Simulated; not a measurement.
**CsCl, a known structure type with other elements, at an estimated volume**

```
CELL_PARAMETERS angstrom
0.00000 3.24799 3.24799
3.24799 0.00000 3.24799
3.24799 3.24799 0.00000
ATOMIC_POSITIONS crystal
Cs 0.00000 0.00000 0.00000
Cl 0.50000 0.50000 0.50000
```

The numbers come from plane-wave PAW DFT: PBE, no spin polarisation, 420 eV, 7×7×7 Γ-centred k points, fermi-dirac occupations (width 0.1 eV). Nothing was relaxed.

How is the charge shared?

Bader charges in e: Cs +0.81, Cl -0.81. In the mean Cs gives up most and Cl takes most.

Is there a gap, and of what kind?

The gap is 4.96 eV, direct at the points sampled.

What do density and ELF say about some of the short contacts?

Cs–Cl at 3.25 Å: least valence density 0.12 e/Å³ and ELF 0.08 there, a closed-shell (ionic or weak) contact. Both are smooth PAW fields, read partly inside the augmentation spheres.

What does the stress say?

The pressure is 6.1 GPa (compression positive), so with the atoms held at these fractions the cell would first expand.

Is it stable against the elements?

-1.86 eV an atom against the elements' usual phases (free molecules for gases, crystals otherwise, with no correction for O₂ or N₂), so it is bound against them; other compounds may still compete. Relaxing would lower it.

Origin: a known structure type with other elements, at an estimated volume, so it need not be a known compound.

The run behind this (2 atoms in its input, 3 SCF iterations) took 9.3 s of wall time on one thread (processor not recorded). The program was a development build.
